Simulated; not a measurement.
## Structure relaxation of InAg2

These are results of DFT PBE, scalar-relativistic, plane waves, PAW, not measurements. Cutoff 420 eV, Γ-centred k mesh, Gaussian smearing, no spin polarisation in the final step.

InAg2 was placed on the AlB2 structure type (P6/mmm, No. 191), with In in place of Al, Ag in place of B, at a guessed volume.

```
In Ag
1.0
     3.98939    0.00000    0.00000
    -1.99469    3.45491    0.00000
     0.00000    0.00000    4.30748
In Ag
1 2
Direct
  0.00000 0.00000 0.00000
  0.33333 0.66667 0.50000
  0.66667 0.33333 0.50000
```

Cell and atoms relax at zero pressure; the relaxation can't lower the symmetry of the start. After a coarse first stage the cell is made exact in the group found at 0.06 Å.

The zero of energy is the elements' standard structures at the same level; no fitted shifts are applied.

Q: Which crystal results?

A: It keeps P6/mmm (No. 191), but not the shape of the type it started on. Conventional cell: a = 4.822 Å, c = 3.002 Å. In has 2 In at 3.00 Å and 12 Ag at 3.16 Å; around Ag lie 3 Ag at 2.78 Å, 2 Ag at 3.00 Å and 6 In at 3.16 Å.

```
In Ag
1.0
     4.82225    0.00000    0.00000
    -2.41113    4.17619    0.00000
     0.00000    0.00000    3.00198
In Ag
1 2
Cartesian
  0.0000 0.0000 0.0000
  0.0000 2.7841 1.5010
  2.4111 1.3921 1.5010
```

Q: What are its volume, energy, density and gap?

A: The volume per atom is 20.15 Å³. The density is 9.08 g/cm³, the energy over the elements is 0.04 eV/atom and the gap on the 12×12×16 mesh is 0 eV (a metal).

The final run used a 12×12×16 mesh on its 3-atom cell and 0.10 eV smearing. For metals, differences of a few meV/atom aren't resolved. Symmetry constrained the relaxation, so the result can be a saddle point.

Cost: 4 runs of about 2.3 core-minutes in all, on Arm Neoverse V2 (shared hosts).